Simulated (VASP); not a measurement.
# InP in VASP: notebook

Runs on InP. Level: PBE+D3(BJ). Tasks: single point.

Everything below comes from runs of VASP 6.6.1. Logs are shortened: lines on timing, memory, paths and dates and some standing lists are left out, and cuts for length are marked.

**1. The cell of the first run**

The cell holds a slab with vacuum, 4 atoms: a = 4.202 Å, b = 4.202 Å, c = 18.508 Å, α = 90.00°, β = 90.00°, γ = 120.00°.

The cell was built by a generator and needn't be a form met in nature.

**2. Single point, PBE+D3(BJ) (upper layer slid by (2/9, 8/9) of the cell)**

The input, INCAR:

```
SYSTEM = InP
PREC = Accurate
ENCUT = 520
EDIFF = 1E-6
ISMEAR = 0
SIGMA = 0.05
LREAL = .False.
LASPH = .True.
NELM = 60
ALGO = Fast
ISIF = 2
LWAVE = .False.
LCHARG = .False.
LDIPOL = .True.
IDIPOL = 3
DIPOL = 0.5 0.5 0.373
GGA = PE
IVDW = 12
NBANDS = 26
```

The input, KPOINTS:

```
regular mesh
0
Gamma
  9 9 1
  0 0 0
```

The input, POSCAR:

```
InP
1.0
    4.2024829553      0.0000000000      0.0000000000
   -2.1012414776      3.6394569983      0.0000000000
    0.0000000000      0.0000000000     18.5080515174
In P
2 2
Direct
    0.3333333333      0.6666666667      0.2703702091
    0.2222222222      1.8888888889      0.5034593463
    0.6666666667      0.3333333333      0.2431374257
    0.5555555556      1.5555555556      0.4762265628
```

Potentials or basis: VASP PAW PBE potentials, release 64 (In_d, P).

Started as:

```console
$ cat potpaw_PBE.64/In_d/POTCAR potpaw_PBE.64/P/POTCAR > POTCAR
$ mpirun -np 1 vasp_std > vasp.out
```

OUTCAR:

```text
SYSTEM = InP
   PREC = Accurate
   ENCUT = 520
   EDIFF = 1E-6
   ISMEAR = 0
   LREAL = .False.
   LASPH = .True.
   NELM = 60
   ISIF = 2
   GGA = PE
   IVDW = 12
 IVDW          = 12

 ion  position               nearest neighbor table
   1  0.333  0.667  0.270-   3 2.48   3 2.48   3 2.48
   2  0.222  0.889  0.503-   4 2.48   4 2.48   4 2.48
   3  0.667  0.333  0.243-   1 2.48   1 2.48   1 2.48
   4  0.556  0.556  0.476-   2 2.48   2 2.48   2 2.48

  LATTYP: Found a hexagonal cell.
 ALAT       =     4.2024829553
 C/A-ratio  =     4.4040753322

  Lattice vectors:

 A1 = (   4.2024829553,   0.0000000000,   0.0000000000)
 A2 = (  -2.1012414776,   3.6394569983,   0.0000000000)
 A3 = (   0.0000000000,   0.0000000000,  18.5080515174)

Analysis of symmetry for initial positions (statically):
=====================================================================
 Subroutine PRICEL returns:
 Original cell was already a primitive cell.

 Routine SETGRP: Setting up the symmetry group for a
 hexagonal supercell.

 Subroutine GETGRP returns: Found  1 space group operations
 (whereof  1 operations were pure point group operations)
 out of a pool of 24 trial point group operations.

The static configuration has the point symmetry C_1 .

Analysis of symmetry for dynamics (positions and initial velocities):
=====================================================================
 Subroutine PRICEL returns:
 Original cell was already a primitive cell.

 Routine SETGRP: Setting up the symmetry group for a
 hexagonal supercell.

 Subroutine GETGRP returns: Found  1 space group operations
 (whereof  1 operations were pure point group operations)
 out of a pool of 24 trial point group operations.

The dynamic configuration has the point symmetry C_1 .

 Subroutine INISYM returns: Found  1 space group operations
 (whereof  1 operations are pure point group operations),
 and found     1 'primitive' translations

----------------------------------------------------------------------------------------

                                     Primitive cell

  volume of cell :     283.0761

  direct lattice vectors                    reciprocal lattice vectors
     4.202482955  0.000000000  0.000000000     0.237954564  0.137383132  0.000000000
    -2.101241478  3.639456998  0.000000000     0.000000000  0.274766263  0.000000000
     0.000000000  0.000000000 18.508051517     0.000000000  0.000000000  0.054030539

  length of vectors
     4.202482955  4.202482955 18.508051517     0.274766263  0.274766263  0.054030539

  position of ions in fractional coordinates (direct lattice)
     0.333333333  0.666666667  0.270370209
     0.222222222  0.888888889  0.503459346
     0.666666667  0.333333333  0.243137426
     0.555555556  0.555555556  0.476226563

  ion indices of the primitive-cell ions
   primitive index   ion index
                 1           1
                 2           2
                 3           3
                 4           4

----------------------------------------------------------------------------------------

 KPOINTS: regular mesh

Automatic generation of k-mesh.
 Grid dimensions read from file:
 generate k-points for:    9    9    1

 Generating k-lattice:

  Cartesian coordinates                     Fractional coordinates (reciprocal lattice)
     0.026439396  0.015264792  0.000000000     0.111111111  0.000000000  0.000000000
     0.000000000  0.030529585  0.000000000     0.000000000  0.111111111  0.000000000
     0.000000000  0.000000000  0.054030539     0.000000000  0.000000000  1.000000000

  Length of vectors
     0.030529585  0.030529585  0.054030539

  Shift w.r.t. Gamma in fractional coordinates (k-lattice)
     0.000000000  0.000000000  0.000000000

 Subroutine IBZKPT returns following result:
 ===========================================

 Found     41 irreducible k-points:

 Following reciprocal coordinates:
            Coordinates               Weight
  0.000000  0.000000  0.000000      1.000000
  0.111111 -0.000000  0.000000      2.000000
  0.000000  0.111111  0.000000      2.000000
 -0.111111  0.111111  0.000000      2.000000
  0.222222  0.000000  0.000000      2.000000
  0.000000  0.222222  0.000000      2.000000
[... 16 lines left out ...]
  0.333333  0.111111  0.000000      2.000000
 -0.111111  0.444444  0.000000      2.000000
 [... further k-points ...]
   k-points           NKPTS =     41   k-points in BZ     NKDIM =     41   number of bands    NBANDS=     26
   number of dos      NEDOS =    301   number of ions     NIONS =      4
   total plane-waves  NPLWV = 143360
   dimension x,y,z NGX =    32 NGY =   32 NGZ =  140
   dimension x,y,z NGXF=    64 NGYF=   64 NGZF=  280
   ions per type =               2   2
   NGX,Y,Z   is equivalent  to a cutoff of  12.66, 12.66, 12.58 a.u.
   NGXF,Y,Z  is equivalent  to a cutoff of  25.32, 25.32, 25.15 a.u.
 SYSTEM =  InP
   PREC   = accura    normal or accurate (medium, high low for compatibility)
   ISTART =      0    job   : 0-new  1-cont  2-samecut
   ICHARG =      2    charge: 1-file 2-atom 10-const
   ISPIN  =      1    spin polarized calculation?
   LNONCOLLINEAR =      F non collinear calculations
   LSORBIT =      F    spin-orbit coupling
   LASPH  =      T    aspherical Exc in radial PAW
   ENCUT  =  520.0 eV  38.22 Ry    6.18 a.u.   7.81  7.81 34.41*2*pi/ulx,y,z
   NELM   =     60;   NELMIN=  2; NELMDL= -5     # of ELM steps
   EDIFF  = 0.1E-05   stopping-criterion for ELM
   LREAL  =      F    real-space projection
   EDIFFG = 0.1E-04   stopping-criterion for IOM
   NSW    =      0    number of steps for IOM
   IBRION =     -1    ionic relax: 0-MD 1-quasi-New 2-CG
   NFREE  =      0    steps in history (QN), initial steepest desc. (CG)
   ISIF   =      2    stress and relaxation
   ISYM   =      2    0-nonsym 1-usesym 2-fastsym
   POTIM  = 0.5000    time-step for ionic-motion
   TEBEG  =    0.0;   TEEND  =   0.0 temperature during run
   PSTRESS=    0.0 pullay stress
   NELECT =      36.0000    total number of electrons
   NUPDOWN=      -1.0000    fix difference up-down
   EMIN   =  10.00;   EMAX   =-10.00  energy-range for DOS
   EFERMI =   0.00;   METHOD = LEGACY
   ISMEAR =     0;   SIGMA  =   0.05  broadening in eV -4-tet -1-fermi 0-gaus
   EFERMI_NEDOS =   21; number of points for ismear=-14 and -15
   IALGO  =     68    algorithm
   IMIX   =      4    mixing-type and parameters
     AMIX     =   0.40;   BMIX     =  1.00
     AMIX_MAG =   1.60;   BMIX_MAG =  1.00
  volume/ion in A,a.u.               =      70.77       477.57
  Fermi-wavevector in a.u.,A,eV,Ry     =   0.823268  1.555751  9.221624  0.677770
  Thomas-Fermi vector in A             =   1.934748
   LORBIT       =      0    0 simple, 1 ext, 2 COOP (PROOUT), +10 PAW based schemes
   GGA     = PE    functional components
   LHFCALC =     F    Hartree Fock is set to
   AEXX    =    0.0000 exact exchange contribution
   IVDW    =    12    specifies the selected vdW correction
   LEPSILON=     F    determine dielectric tensor
   LRPA    =     F    only Hartree local field effects (RPA)
 non-spin polarized calculation
 RMM-DIIS sequential band-by-band and
 Gauss-broadening in eV      SIGMA  =   0.05
  energy-cutoff  :      520.00
  volume of cell :      283.08
 maximum number of plane-waves:      7659
   NGX = 15   NGY = 15   NGZ = 69

 number of electron      36.0000004 magnetization

 dipolmoment           0.000000      0.000000     -0.171536 electrons x Angstroem

 Free energy of the ion-electron system (eV)
  ---------------------------------------------------
  ext. energy  EPLUGINS =         0.00000000
  ---------------------------------------------------
  free energy    TOTEN  =       -15.10812099 eV

  energy without entropy =      -15.10803736  energy(sigma->0) =      -15.10807917

 E-fermi :  -1.0188     XC(G=0):  -4.1961

 val. band max:       -1.1019674599   @ k =   0.3333   0.3333   0.0000
 cond. band min:      -0.9451794335   @ k =   0.0000   0.0000   0.0000
 fundamental gap:      0.1567880264
 Fermi energy:        -1.0188002199

 k-point     1 :       0.0000    0.0000    0.0000
  band No.  band energies     occupation
      1     -16.2313      2.00000
      2     -16.0937      2.00000
      3     -16.0912      2.00000
      4     -15.9949      2.00000
      5     -15.9904      2.00000
      6     -15.2033      2.00000
[... 18 lines left out ...]
     25       3.8735      0.00000
     26       3.8806      0.00000

 k-point     2 :       0.1111   -0.0000    0.0000
  band No.  band energies     occupation
      1     -16.2266      2.00000
      2     -16.0959      2.00000
      3     -16.0866      2.00000
      4     -15.9967      2.00000
      5     -15.9886      2.00000
      6     -15.1987      2.00000
[... 18 lines left out ...]
     25       3.7643      0.00000
     26       4.2636      0.00000

 k-point     3 :       0.0000    0.1111    0.0000
  band No.  band energies     occupation
      1     -16.2265      2.00000
      2     -16.0957      2.00000
      3     -16.0868      2.00000
      4     -15.9968      2.00000
      5     -15.9884      2.00000
      6     -15.1987      2.00000
[... 18 lines left out ...]
     25       3.7583      0.00000
     26       4.2849      0.00000

 k-point     4 :      -0.1111    0.1111    0.0000
  band No.  band energies     occupation
      1     -16.2270      2.00000
      2     -16.0971      2.00000
      3     -16.0850      2.00000
      4     -15.9930      2.00000
      5     -15.9923      2.00000
      6     -15.1988      2.00000
[... 18 lines left out ...]
     25       3.6895      0.00000
     26       4.2833      0.00000
[... 496 lines left out ...]
      1     -16.2163      2.00000
      2     -16.1041      2.00000
      3     -16.0646      2.00000
      4     -16.0047      2.00000
      5     -15.9738      2.00000
      6     -15.1887      2.00000
[... 18 lines left out ...]
     25       4.2159      0.00000
     26       4.7993      0.00000

 k-point    23 :       0.3333    0.1111    0.0000
  band No.  band energies     occupation
      1     -16.2178      2.00000
      2     -16.0986      2.00000
      3     -16.0604      2.00000
      4     -16.0102      2.00000
      5     -15.9605      2.00000
      6     -15.1911      2.00000
[... 18 lines left out ...]
     25       4.8319      0.00000
     26       5.3309      0.00000

 k-point    24 :      -0.1111    0.4444    0.0000
  band No.  band energies     occupation
      1     -16.2181      2.00000
      2     -16.0994      2.00000
      3     -16.0595      2.00000
      4     -16.0092      2.00000
      5     -15.9611      2.00000
      6     -15.1914      2.00000
[... 18 lines left out ...]
     25       4.7351      0.00000
     26       5.2702      0.00000

 [... further k-points ...]

------------------------ aborting loop because EDIFF is reached ----------------------------------------

 vacuum level on the upper side and lower side of the slab       (xc-potential included)        -0.997         0.879

 Edisp (eV)   -0.70598

 E8    (eV) :    -0.3228

  FORCE on cell =-STRESS in cart. coord.  units (eV):
  Direction    XX          YY          ZZ          XY          YZ          ZX
  --------------------------------------------------------------------------------------
  -------------------------------------------------------------------------------------
  Total      -0.15695    -0.11198    -0.49799    -0.03900     0.20208    -0.29987
  in kB      -0.88830    -0.63378    -2.81856    -0.22071     1.14375    -1.69725
  external pressure =       -1.45 kB  Pullay stress =        0.00 kB

 VOLUME and BASIS-vectors are now :
 -----------------------------------------------------------------------------
  energy-cutoff  :      520.00
  volume of cell :      283.08
      direct lattice vectors                 reciprocal lattice vectors
     4.202482955  0.000000000  0.000000000     0.237954564  0.137383132  0.000000000
    -2.101241478  3.639456998  0.000000000     0.000000000  0.274766263  0.000000000
     0.000000000  0.000000000 18.508051517     0.000000000  0.000000000  0.054030539

 POSITION                                       TOTAL-FORCE (eV/Angst)
 -----------------------------------------------------------------------------------
     -0.00000      2.42630      5.00403         0.022263     -0.004709      0.124857
     -0.93389      3.23507      9.31805         0.029004     -0.008769     -0.016497
      2.10124      1.21315      4.50000         0.052941     -0.043634     -0.004954
      1.16736      2.02192      8.81403        -0.104208      0.057112     -0.103406
 -----------------------------------------------------------------------------------
    total drift:                                0.000558     -0.000081      0.000838

  FREE ENERGIE OF THE ION-ELECTRON SYSTEM (eV)
  ---------------------------------------------------
  free  energy   TOTEN  =       -15.8141035840 eV

  energy  without entropy=      -15.8140199483  energy(sigma->0) =      -15.81406177

 vacuum level on the upper side and lower side of the slab         2.513         4.500
```

Run time: 8.5 min. Hardware: 1 thread of Intel Xeon Platinum 8488C (Sapphire Rapids), shared host; peak memory 0.51 GiB.

What came out:

```
Free energy                : -15.8141 eV
Largest force              : 0.158 eV/Å
Band gap on the k mesh     : 0.16 eV, indirect (least direct gap 0.34 eV)
Dispersion energy per atom : -0.176 eV
```

Forces in eV/Å, atoms in the order of the input:
```
In   0.022 -0.005  0.125
In   0.029 -0.009 -0.016
P    0.053 -0.044 -0.005
P   -0.104  0.057 -0.103
```

Levels at points of the mesh, in eV from the valence-band top:
```
           k point  band 14  band 15  band 16  band 17  band 18  band 19  band 20  band 21  band 22  band 23
(0.00, 0.00, 0.00)    -1.87    -1.23    -1.22    -0.18    -0.18     0.16     1.16     2.51     3.93     3.95
```

Caveat: spin-orbit coupling is left out, which moves the levels of the heavy elements.

**3. Single point, PBE+D3(BJ) (upper layer slid by (8/9, 4/9) of the cell)**

The input, INCAR:

```
SYSTEM = InP
ALGO = Fast ; DIPOL = 0.5 0.5 0.373
EDIFF = 1E-6 ; ENCUT = 520
GGA = PE ; IDIPOL = 3
ISIF = 2 ; ISMEAR = 0
IVDW = 12 ; LASPH = .TRUE.
LCHARG = .FALSE. ; LDIPOL = .TRUE.
LREAL = .FALSE. ; LWAVE = .FALSE.
NBANDS = 26 ; NELM = 80
PREC = Accurate ; SIGMA = 0.05
```

The input, KPOINTS:

```
k-points
0
G
  9 9 1
  0 0 0
```

The input, POSCAR:

```
InP
1.0
    4.2024829553      0.0000000000      0.0000000000
   -2.1012414776      3.6394569983      0.0000000000
    0.0000000000      0.0000000000     18.5080515174
In P
2 2
Direct
    0.3333333333      0.6666666667      0.2703702091
    0.8888888889      1.4444444444      0.5034593463
    0.6666666667      0.3333333333      0.2431374257
    1.2222222222      1.1111111111      0.4762265628
```

Potentials or basis: VASP PAW PBE potentials, release 64 (In_d, P).

Started as:

```console
$ cat potpaw_PBE.64/In_d/POTCAR potpaw_PBE.64/P/POTCAR > POTCAR
$ mpirun -np 1 vasp_std > vasp.out
```

OUTCAR:

```text
SYSTEM = InP
   EDIFF = 1E-6
   ENCUT = 520
   GGA = PE
   ISIF = 2
   ISMEAR = 0
   IVDW = 12
   LASPH = .TRUE.
   LREAL = .FALSE.
   NELM = 80
   PREC = Accurate
 IVDW          = 12

 ion  position               nearest neighbor table
   1  0.333  0.667  0.270-   3 2.48   3 2.48   3 2.48
   2  0.889  0.444  0.503-   4 2.48   4 2.48   4 2.48
   3  0.667  0.333  0.243-   1 2.48   1 2.48   1 2.48
   4  0.222  0.111  0.476-   2 2.48   2 2.48   2 2.48

[... 905 lines left out ...]
  Direction    XX          YY          ZZ          XY          YZ          ZX
  --------------------------------------------------------------------------------------
  -------------------------------------------------------------------------------------
  Total      -0.12143    -0.21323    -0.54207     0.07951    -0.09125    -0.15805
  in kB      -0.68727    -1.20688    -3.06805     0.45000    -0.51648    -0.89457
  external pressure =       -1.65 kB  Pullay stress =        0.00 kB

 VOLUME and BASIS-vectors are now :
 -----------------------------------------------------------------------------
  energy-cutoff  :      520.00
  volume of cell :      283.08
      direct lattice vectors                 reciprocal lattice vectors
     4.202482955  0.000000000  0.000000000     0.237954564  0.137383132  0.000000000
    -2.101241478  3.639456998  0.000000000     0.000000000  0.274766263  0.000000000
     0.000000000  0.000000000 18.508051517     0.000000000  0.000000000  0.054030539

 POSITION                                       TOTAL-FORCE (eV/Angst)
 -----------------------------------------------------------------------------------
     -0.00000      2.42630      5.00403        -0.010183     -0.005879      0.100164
      2.80166      1.61754      9.31805        -0.006761     -0.003903     -0.046694
      2.10124      1.21315      4.50000         0.044825      0.025880      0.023846
      0.70041      0.40438      8.81403        -0.027881     -0.016097     -0.077316
 -----------------------------------------------------------------------------------
    total drift:                               -0.000156     -0.000089      0.000745

  FREE ENERGIE OF THE ION-ELECTRON SYSTEM (eV)
  ---------------------------------------------------
  free  energy   TOTEN  =       -15.8172769615 eV

  energy  without entropy=      -15.8172769603  energy(sigma->0) =      -15.81727696

 vacuum level on the upper side and lower side of the slab         2.562         4.365
```

OSZICAR:

```text
N       E                     dE             d eps       ncg     rms          rms(c)
DAV:   1     0.277637150193E+03    0.27764E+03   -0.14891E+04  1324   0.117E+03
DAV:   2     0.120842254790E+02   -0.26555E+03   -0.25879E+03  1498   0.296E+02
DAV:   3    -0.152307201057E+02   -0.27315E+02   -0.27165E+02  1604   0.121E+02
[... 19 lines left out ...]
RMM:  23    -0.151097423921E+02   -0.16306E-04   -0.36335E-06  1439   0.120E-02    0.135E-02
RMM:  24    -0.151097523067E+02   -0.99146E-05   -0.11365E-06  1185   0.928E-03    0.160E-02
RMM:  25    -0.151097600661E+02   -0.77595E-05   -0.86697E-07  1216   0.717E-03    0.389E-03
RMM:  26    -0.151097646847E+02   -0.46186E-05   -0.47635E-07  1187   0.519E-03    0.344E-03
RMM:  27    -0.151097658513E+02   -0.11666E-05   -0.34321E-07  1133   0.517E-03    0.288E-03
RMM:  28    -0.151097666727E+02   -0.82133E-06   -0.34455E-07   963   0.359E-03
   1 F= -.15817277E+02 E0= -.15817277E+02  d E =-.117454E-08
```

Run time: 6.3 min. Hardware: 1 thread of Intel Xeon Platinum 8488C (Sapphire Rapids), shared host; peak memory 0.46 GiB.

Results:

| Item | Value |
| --- | --- |
| Free energy | -15.8173 eV |
| Largest force | 0.101 eV/Å |
| Band gap on the k mesh | 0.37 eV, indirect (least direct gap 0.51 eV) |
| Dispersion energy per atom | -0.177 eV |

Forces on the atoms (eV/Å):
```
In  -0.010 -0.006  0.100
In  -0.007 -0.004 -0.047
P    0.045  0.026  0.024
P   -0.028 -0.016 -0.077
```

Levels at points of the mesh, in eV from the valence-band top:
```csv
k point,band 16,band 17,band 18,band 19,band 20,band 21
"(0.00, 0.00, 0.00)",-1.00,-0.15,-0.15,0.37,1.20,2.73
```

Caveat: spin-orbit coupling is left out, which moves the levels of the heavy elements.
